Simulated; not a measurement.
Method: DFT PBE, scalar-relativistic, plane waves, PAW. All cells share a 420 eV cutoff and Γ-centred k meshes spaced about 0.3 Å⁻¹ or finer (0.25 for metals, 2π included). No spin polarisation in the final relaxations.

All energies are static (0 K, no zero-point motion). All come from trial cells, and lower structures may exist.

**Question.** Order these relaxed structures of Si₄Ge₂Ir by energy, lowest first, with the energy over the lowest of them.
A.

```xyz
7
Lattice="4.1369 0.0000 0.0000 0.0000 4.1369 0.0000 0.0000 0.0000 8.1064" Properties=species:S:1:pos:R:3 pbc="T T T"
Si    0.0000    2.0685    6.7138
Si    2.0685    0.0000    6.7138
Si    0.0000    2.0685    1.3926
Si    2.0685    0.0000    1.3926
Ge    0.0000    0.0000    5.2833
Ge    0.0000    0.0000    2.8231
Ir    2.0685    2.0685    0.0000
```

B.

```xyz
7
Lattice="3.9273 0.0000 0.0000 -1.9636 3.4011 0.0000 0.0000 0.0000 10.6879" Properties=species:S:1:pos:R:3 pbc="T T T"
Si    0.0000    2.2674    7.8850
Si    0.0000    2.2674    2.9645
Si    0.0000    0.0000    5.4991
Si    0.0000    0.0000   10.3166
Ge    1.9636    1.1337    4.1340
Ge    0.0000    2.2674    0.5481
Ir    0.0000    0.0000    7.8559
```

**Answer.** A (0 meV/atom), B (130 meV/atom). Forms: A P4/mmm; B P3m1. Counting Ir or Si atoms around Ge (for each partner element, those within 1.25 times its shortest distance or 1.15 times the sum of covalent radii, where it is the nearest in units of that sum or under 1.3; a slash parts the counts of unlike sites): A has Ge 4; B has Ge 4/6. A holds Ge–Ge pairs (shortest 2.46 Å); in B the shortest Ge–Ge distance is 3.93 Å.

These runs have no spin–orbit coupling, which can matter for Ir. With atoms moved at random, P4/mmm came back. Without a clear test, and held by symmetry: P3m1.

Some types were kept out of the candidates beforehand, so the set may lack a known form.

Timing: 4 of the runs behind this (PBE cell relaxation; inputs of 7 atoms) took 60 s to 5.3 min of wall time each, on one thread of Intel Xeon Platinum 8259CL (Skylake/Cascade Lake). Launch command: `dft run input.yaml --threads 1 --pin off --max-ram 2560MiB --backend cpu --events-out ev --progress --plain --runs-dir out`. The hosts were shared with other jobs. The program was a development build.
